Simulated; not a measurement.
**5 guesses for MgTe4 and where they end**

Level of theory: DFT PBE, scalar-relativistic, plane waves, PAW. All cells share a 420 eV cutoff and Γ-centred k meshes spaced at most about 0.3 Å⁻¹ (about 0.25 or finer for metals, 2π included). No spin polarisation in the final relaxations.

Each guess was relaxed in cell and atoms at zero pressure, within the symmetry of its start. These are static total energies at zero pressure. Coordination counts Te atoms around Mg (those within 1.25 times the shortest such distance or 1.15 times the sum of covalent radii, 1.27 where that leaves under three; a plus sign parts nearer from farther groups; the shortest distance is added where it exceeds 1.18 times the sum of covalent radii).

```csv
guess,made from,start group,V start (Å³/atom),end group,V end (Å³/atom),coordination at the end,gap on mesh (eV),E over the lowest end (meV/atom)
1,SnI4 type,P-43m,38.1,P-43m,32.6,Mg 4,0,379
2,LuAg4 type,I4/m,27.3,I4/m,37.6,Mg 4,0,0
3,random cell,R-3m,37.3,R-3m,33.6,Mg 6,0,84
4,random cell,Fm-3m,35.0,?,?,?,?,?
5,Mn4N type,Pm-3m,29.0,Pm-3m,38.3,Mg 12+8 from 4.1 Å,0,506
```

Guess 4 as it starts:

```cif
data_structure
_symmetry_space_group_name_H-M 'Fm-3m'
_symmetry_Int_Tables_number 225
_cell_length_a 11.1872
_cell_length_b 11.1872
_cell_length_c 11.1872
_cell_angle_alpha 90.000
_cell_angle_beta 90.000
_cell_angle_gamma 90.000
_cell_volume 1400.13
loop_
_atom_site_label
_atom_site_type_symbol
_atom_site_symmetry_multiplicity
_atom_site_Wyckoff_symbol
_atom_site_fract_x
_atom_site_fract_y
_atom_site_fract_z
_atom_site_occupancy
Mg1 Mg 4 b 0.50000 0.00000 0.00000 1
Mg2 Mg 4 a 0.00000 0.00000 0.00000 1
Te1 Te 24 e 0.74674 0.00000 0.00000 1
Te2 Te 8 c 0.25000 0.75000 0.75000 1
```

Problem. Predict the end of this guess and its energy over the lowest end.

Solution. It ends in space group Pm-3m (No. 221), with a = 5.420 Å, 31.8 Å³/atom and no gap. It lies 0.39 eV/atom over the lowest end, above guess 1 and below guess 5. Counting Te atoms around Mg, this end has Mg 6 and the lowest (guess 2) has Mg 4. The lowest (guess 2) holds Te–Te chains (shortest 2.90 Å); in this end the shortest Te–Te distance is 3.83 Å.

Space group Pm-3m (No. 221). a = 5.420 Å, b = 5.420 Å, c = 5.420 Å, α = 90.00°, β = 90.00°, γ = 90.00°
```csv
atom,site,symmetry,x,y,z
Mg,1a,m-3m,0.0000,0.0000,0.0000
Te,3d,4/mm.m,0.5000,0.0000,0.0000
Te,1b,m-3m,0.5000,0.5000,0.5000
```

Formation energies are uncorrected and refer to the elements' standard structures at the same level.

Problem. Is the lowest end bound against the elements?

Solution. Yes: its formation energy is −0.10 eV/atom. Whether it is stable depends on the other phases of the system, which aren't compared here.

For metals, differences of a few meV/atom aren't resolved. These runs have no spin–orbit coupling, which can matter for Te. The reference form of Te is held partly by dispersion forces, which this level lacks. Cells relaxed within their symmetry can be saddle points. A lower structure may well exist outside this small set. Some types were kept out of the candidates beforehand, so the set may lack a known form.

The energies favour the structure in which tellurium bonds to itself. Magnesium supplies far too few electrons to close the p shells of four Te atoms as separate telluride ions, so Te–Te bonds have to make up the shortfall. The 2.90 Å contacts in the lowest end do this, whereas the 3.83 Å separation in the end of guess 4 is too long for normal covalent bonds and leaves the Te p band partly empty, in keeping with its missing gap. This probably accounts for much of the 0.39 eV/atom between them.

Magnesium coordination alone doesn't set the order: guesses 1 and 2 both end with Mg 4 yet differ by 379 meV/atom, and guess 3, with Mg 6, lies between them. Nor does the Te–Te bonding in the lowest end open a gap, which suggests that its chains aren't a closed-shell polytelluride.

Because MgTe is a strongly bound compound, a formation energy of only −0.10 eV/atom suggests that even the lowest end would decompose into MgTe and tellurium.

Time and hardware: 5 of the runs behind this (PBE cell relaxation; inputs of 5 atoms) needed 89 s to 5.5 min of wall time each (median 2.4 min), on one thread of Intel Xeon at 2.5 GHz (Skylake/Cascade Lake). Launch command: `dft run input.yaml --threads 1 --pin off --max-ram 2560MiB --backend cpu --events-out ev --progress --plain --runs-dir out`. The hosts were shared with other jobs. The program was a development build.
